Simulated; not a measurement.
**Zn₄O: a bulk modulus from differences**

The structure comes from a generated guess, relaxed at this level; another structure or a mixture of phases may lie lower.

These are results of DFT PBE, scalar-relativistic, plane waves, PAW, not measurements. Settings of the last relaxation (5-atom cell): 420 eV, 12×12×4 k points, Gaussian smearing of 0.10 eV, no spin polarisation.

```yaml
crystal:
  lattice:
    - [3.03970, 0.00000, 0.00000]
    - [-1.51985, 2.63246, 0.00000]
    - [0.00000, 0.00000, 9.03705]
  atoms:
    - { symbol: Zn, position: [0.66667, 0.33333, 0.01879] }
    - { symbol: Zn, position: [0.00000, 0.00000, 0.69996] }
    - { symbol: Zn, position: [0.33333, 0.66667, 0.46340] }
    - { symbol: Zn, position: [0.00000, 0.00000, 0.23631] }
    - { symbol: O, position: [0.66667, 0.33333, 0.80607] }
```

The cell was set to several volumes, with shape and atoms relaxed at each where symmetry leaves them free. Pressure is positive in compression, and energies count from the lowest row. No row has a gap on its mesh.

| row | V (Å³/atom) | P (GPa) | ΔE (meV/atom) |
| --- | --- | --- | --- |
| 1 | 12.727 | 11.52 | 54.7 |
| 2 | 13.161 | ? | ? |
| 3 | 13.595 | 4.72 | 12.0 |
| 4 | 14.029 | 2.15 | 2.8 |
| 5 | 14.463 | 0.00 | 0.0 |
| 6 | 14.897 | -1.80 | 2.5 |
| 7 | 15.330 | -3.30 | 9.5 |
| 8 | 15.909 | -4.89 | 24.4 |

**Question.** Find B = −V·ΔP/ΔV from rows 4 and 6 and from rows 1 and 3, and from the two its slope B′ and its value B0 at zero pressure.

**Answer.** Rows 4 and 6 give −(14.029 + 14.897)/2 × (-1.80 − (2.15))/(14.897 − 14.029) = 65.8 GPa at a mean pressure of 0.17 GPa. Rows 1 and 3 give −(12.727 + 13.595)/2 × (4.72 − (11.52))/(13.595 − 12.727) = 103.1 GPa at a mean pressure of 8.12 GPa. So B′ = (103.1 − 65.8)/(8.12 − (0.17)) = 4.69 and B0 = 65.8 − 4.69 × (0.17) = 65.0 GPa. A third-order Birch–Murnaghan fit to all the energies gives B0 = 65.3 GPa and B′ = 5.0.

**Question.** Estimate the pressure and energy of row 2.

**Answer.** From row 5, V0 = 14.463 × (1 + (0.00)/65.0) = 14.463 Å³/atom. Murnaghan's form P = (B0/B′)·[(V0/V)^B′ − 1] gives (65.0/4.69) × [(14.463/13.161)^4.69 − 1] = 7.71 GPa; the computed pressure is 7.81 GPa, so the estimate is off by -0.10 GPa. The work of compression from row 3, with the mean of the two pressures, gives ΔE = 12.0 + (7.71 + 4.72)/2 × (13.595 − 13.161)/160.2 × 1000 = 28.8 meV/atom (1 eV/Å³ = 160.2 GPa); the computed value is 28.7 meV/atom.

All volumes keep the k mesh of the relaxed cell. A later test with randomly moved atoms came back to the same energy, though modes that don't fit the test's cell weren't probed.

The compound resists compression increasingly as it shrinks, since the repulsion between filled shells and the kinetic energy of the valence electrons rise faster than the bonding gain. The fit's B′ of 5.0 exceeds the 4.69 from differences probably because B′ itself falls under pressure: the differences average over compressed volumes, while the fit gives the slope at zero pressure.

A B0 near 65 GPa is close to that of zinc metal and well below that of ZnO. The coordinates suggest why: oxygen sits in a tetrahedron of zinc, as in wurtzite, but these polar layers alternate with close-packed zinc. Oxygen can take up only part of the zinc s electrons, and the rest keep the solid metallic. The soft Zn–Zn contacts probably take up most of the volume change, though layer spacings at each volume would be needed to confirm it. The energies compare volumes of one structure only, so they don't show whether it resists separation into zinc and ZnO.

Run times: 9 of the runs behind this (inputs of 5 atoms; 1 unconverged or failed) lasted 37 to 69 s of wall time each (median 40 s), on one thread of Intel Xeon 6975P-C (Granite Rapids). Among them: PBE fixed-volume relaxation (7 runs), 37 to 55 s each; PBE cell relaxation, 69 s. Launch command: `dft run input.yaml --threads 1 --pin off --max-ram 2560MiB --backend cpu --events-out ev --progress --plain --runs-dir out`. The times give a sense of scale, and aren't a controlled comparison. The hosts were shared, and the program was a development build.
